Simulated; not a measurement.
# NiBi, settings compared

Run with:

```bash
dft run input.yaml --threads 1 --pin off --max-ram 2560MiB --backend cpu --events-out ev --progress --plain --runs-dir out
```

Input:

```yaml
crystal:
  lattice:
    - [4.568733, 0.0, 0.0]
    - [-2.284367, 3.956641, 0.0]
    - [0.0, 0.0, 5.713497]
  atoms:
    - { symbol: Bi, position: [0.3333, 0.6667, 0.25] }
    - { symbol: Bi, position: [0.6666, 0.3333, 0.75] }
    - { symbol: Ni, position: [0.0, 0.0, 0.0] }
    - { symbol: Ni, position: [0.0, 0.0, 0.5] }
  symmetry: { tolerance: 0.0003 }
kpoints:
  mp_grid: { grid: [5, 5, 3], shift: [0, 0, 0] }
magnetization:
  spin_polarized: false
scf:
  occupations: { method: fermi_dirac }
hamiltonian:
  pseudopotentials: { kind: paw }
  xc: pbe
basis:
  ecutwfc: 420
output:
  forces: true
  stress: true
  eigenvalues: true
```

Origin of the cell: a known structure type with other elements, at an estimated volume, so it need not be a known compound.

The smearing width isn't typed, so it takes its default of 0.1 eV.

Output of this run (shortened):

```
SCF iter   1: F=—  HF=-36471.457293 eV  Δρ=3.44e-3  dr2=8.64e-3
SCF iter   2: F=—  HF=-36471.458484 eV  Δρ=1.46e-3  dr2=9.17e-4
SCF iter   3: F=—  HF=-36471.458640 eV  Δρ=2.23e-3  dr2=3.61e-3  recentre
SCF iter   4: F=—  HF=-36471.458327 eV  Δρ=1.51e-4  dr2=1.38e-5
SCF iter   5: F=—  HF=-36471.458244 eV  Δρ=5.53e-5  dr2=9.33e-7
SCF iter   6: F=—  HF=-36471.458246 eV  Δρ=4.61e-5  dr2=1.79e-6
SCF iter   7: F=—  HF=-36471.458246 eV  Δρ=1.30e-5  dr2=1.08e-7
SCF iter   8: F=-36471.458246 eV  HF=-36471.458246 eV  Δρ=1.41e-6  dr2=1.45e-9
SCF 1 converged in 8 iterations: F = -36471.458246 eV  dr2 = 1.45e-9
SCF converged after 8 iterations
Free energy (F): -36471.458246 eV
Harris-Foulkes:  -36471.458246 eV  (|F-HF|=1.09e-10)
Internal energy: -36471.313299 eV  (E = F + TS)
E sigma→0 (E₀):  -36471.385772 eV
Entropy (-TS):   -0.144947 eV (-36.237 meV/atom)
Fermi energy:    9.746635 eV
--- Per-component energies (eV) ---
  E_band       = -1047.873335
  E_kinetic    = 1161.163890
  E_local      = -12613.252182  (includes V_loc(G=0)·N_el)
  E_nonlocal   = 2409.685379
  E_hartree    = 5072.462999
  E_xc         = -463.240575
  E_vxc        = -495.239497  (∫ρ·V_xc dr)
  E_paw        = -24603.501384  (= ΣΔE_a)
  E_vpaw       = -1655.155740  (= ΣTr[D̂ρ^β])
  E_aug_tail   = 0.000148  (compensation charges beyond the density's cutoff)
  E_ewald      = -7434.631574
  E_smearing   = -0.144947  (= −TS)
  Σ components = -36471.458246   (vs F -36471.458246, Δ=0.00e0)
--- Forces (eV/Å), atoms counted from 1 ---
  atom   1  Bi     0.000000     0.000000     0.000000
  atom   2  Bi    -0.000000    -0.000000     0.000000
  atom   3  Ni     0.000000     0.000000    -0.000000
  atom   4  Ni     0.000000     0.000000     0.000000
  max |Σ_I F_I| component: 9.25e-18 eV/Å
--- Stress (GPa, compression-positive) ---
      -12.325571       0.000000       0.000000
        0.000000     -12.325571       0.000000
        0.000000       0.000000     -12.940265
  P = ⅓ Tr σ = -12.5305 GPa (-125.305 kbar)
```

The same input was run again with these changes:

1. `basis.ecutwfc` 420 → "550 eV"
2. `scf.occupations.method` fermi_dirac → gaussian; `scf.occupations.width` default → 0.025
3. `hamiltonian.pseudopotentials` { kind: paw } → { kind: paw, source: jth }
4. `scf.occupations` { method: fermi_dirac } → { method: fixed }; `scf.max_iter` default → 75

```csv
run,end,SCF iterations,P (GPa),max force component (eV/Å),moment (μB),ΔE(σ→0) (meV/atom)
base,converged,8,-12.53,0.000,–,0
1,converged,8,-12.53,0.000,–,-1.66
2,converged,10,-12.63,0.000,–,3.22
3,converged,11,-12.39,0.000,–,–
4,converged,9,-12.04,0.000,–,114.30
```

Energies are compared only where functional, datasets, charge and starting cell are the same.

Not properties of the system: run 4 (fixed occupations whatever the gap).

Caveats of the base run: no spin polarisation, so a magnetic state may lie lower; no spin-orbit coupling, though heavy elements are present; the k mesh is coarse if the cell is a metal.

Run 3: the cutoff lies below the datasets' advice.

The base run ran for 3 s on 1 thread of Arm Neoverse V1, with other jobs on the host, peak memory 0.36 GiB, from the program's own first density.
